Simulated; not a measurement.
Working through a few random alloy cells with their mixing energies of BeTe-BeSe random alloys

Program: the Python package of the program (0.2.0).

Typed at the interpreter:
```pycon
>>> from collections import Counter
>>> import dft
>>> import numpy as np
>>> import pandas as pd
>>> XC = "PBEsol"
>>> CUTOFF_EV = 420
>>> BETA = 0.4
>>> TOLERANCE = 1e-07
>>> MAX_SCF = 200
>>> KSPACING = 0.52
>>> OCCUPATIONS = "fermi_dirac"
>>> WIDTH_EV = 0.02
>>> def zincblende(A, B, a):
...     return (
...         dft.Lattice.fcc(a)
...         .space_group(216)
...         .atom(A, (0, 0, 0))
...         .atom(B, (0.25, 0.25, 0.25))
...         .primitive()
...     )
...
>>> A_FIRST, A_LAST = 5.54, 5.07
>>> def solve(name, crystal):
...     calc = (
...         crystal.calculation()
...         .functional(XC)
...         .basis(CUTOFF_EV)
...         .mixing("msr1", ndim=8, beta=BETA)
...         .scf(tolerance=TOLERANCE, max_iterations=MAX_SCF)
...         .kpoints(spacing=KSPACING)
...         .occupations(OCCUPATIONS, width=WIDTH_EV)
...         .band_table()
...     )
...     calc = calc.relax(force_tolerance=0.01, max_steps=40, fix_cell=["shape"])
...     return calc.run()
...
>>> def volume_per_atom(outcome):
...     return abs(np.linalg.det(outcome.lattice.cell_ang)) / len(outcome.lattice.sites)
...
>>> def counts(outcome):
...     return Counter(site.symbol for site in outcome.lattice.sites)
...
>>> def gap_ev(outcome):
...     # nan where the run reports no band edges: a metal, overlapping bands, or a gap that is small against the smearing
...     edges = outcome.report.get("band_edges_ev")
...     return edges[1] - edges[0] if edges else float("nan")
...
>>> phases = {"BeTe": zincblende("Be", "Te", A_FIRST), "BeSe": zincblende("Be", "Se", A_LAST)}
>>> for k in [3]:
...     a = A_FIRST + (A_LAST - A_FIRST) * k / 8
...     supercell = zincblende("Be", "Te", a).supercell(2).resolved()
...     for seed in [67, 33]:
...         drawn = supercell.site_disorder().occupy("Te", Te=8 - k, Se=k).random(seed=seed)
...         phases[f"Te{8 - k}Se{k} seed {seed}"] = drawn.crystal
...
>>> done = {name: solve(name, crystal) for name, crystal in phases.items()}
DeckWarning: relax.cell: scf.convergence.dr2_threshold = 1e-7 eV (the SCF's general default) is looser than the 2e-10 eV advised for a relaxation that steers and ends on the stress (1e-10 eV for each [...]
DeckWarning: relax.cell: scf.convergence.dr2_threshold = 1e-7 eV (the SCF's general default) is looser than the 1.6e-9 eV advised for a relaxation that steers and ends on the stress (1e-10 eV for [...]
>>> # x is the share of the second element on the mixed sites; both end members stand on this same lattice
>>> x = {name: counts(o)["Se"] / (counts(o)["Te"] + counts(o)["Se"]) for name, o in done.items()}
>>> first, last = min(x, key=x.get), max(x, key=x.get)
>>> energy = {name: o.report["energy_sigma0_ev"] / len(o.lattice.sites) for name, o in done.items()}
>>> volume = {name: volume_per_atom(o) for name, o in done.items()}
>>> rows = []
>>> for name in sorted(done, key=x.get):
...     line = lambda table: (1 - x[name]) * table[first] + x[name] * table[last]
...     rows.append((name, x[name], 1000 * (energy[name] - line(energy)), volume[name], 100 * (volume[name] / line(volume) - 1), gap_ev(done[name])))
...
>>> print(pd.DataFrame(rows, columns=["cell", "x(Se)", "E_mix (meV/atom)", "V (A^3/atom)", "excess V (%)", "gap (eV)"]).round(4).to_string(index=False))
          cell  x(Se)  E_mix (meV/atom)  V (A^3/atom)  excess V (%)  gap (eV)
          BeTe  0.000            0.0000       22.1966        0.0000    1.8434
Te5Se3 seed 67  0.375           46.0634       20.1930       -0.0641    1.7177
Te5Se3 seed 33  0.375           46.0634       20.1930       -0.0641    1.7177
          BeSe  1.000            0.0000       16.8881        0.0000    2.7216
>>> xs, gaps = np.array([row[1] for row in rows]), np.array([row[5] for row in rows])
>>> bow = xs * (1 - xs)
>>> if np.isfinite(gaps).all():
...     print("bowing parameter of these cells", round(float(bow @ ((1 - xs) * gaps[0] + xs * gaps[-1] - gaps) / (bow @ bow)), 2), "eV")
...
bowing parameter of these cells 1.94 eV
```

Notes:
- The settings weren't tested for convergence.
- Along an axis with an odd division the mesh misses the point at one half; a gap read on a finite mesh is an upper bound on this functional's gap.
- Semilocal gaps usually lie well under measured ones.
- The k-point mesh is coarse, and energy and stress weren't tested for convergence.
- Atoms and volume are relaxed with the cell's shape held, which in cells of lower than cubic symmetry can hide stresses and shift volumes.
- Levels are Kohn-Sham eigenvalues on this mesh, without spin-orbit coupling.
- Warnings are shown shortened and without file and line.
- Cells of eight mixed sites are far from the random limit, and both end members stand on the same lattice, which need not be their own. Differences under 10 to 15 meV an atom lie within the error of mesh and functional.
- The cells are prototypes set up for this calculation and needn't exist.
- Hardware and time: 2.1 min on 1 thread of Arm Neoverse V1, with other jobs on the host, peak memory 0.76 GiB.
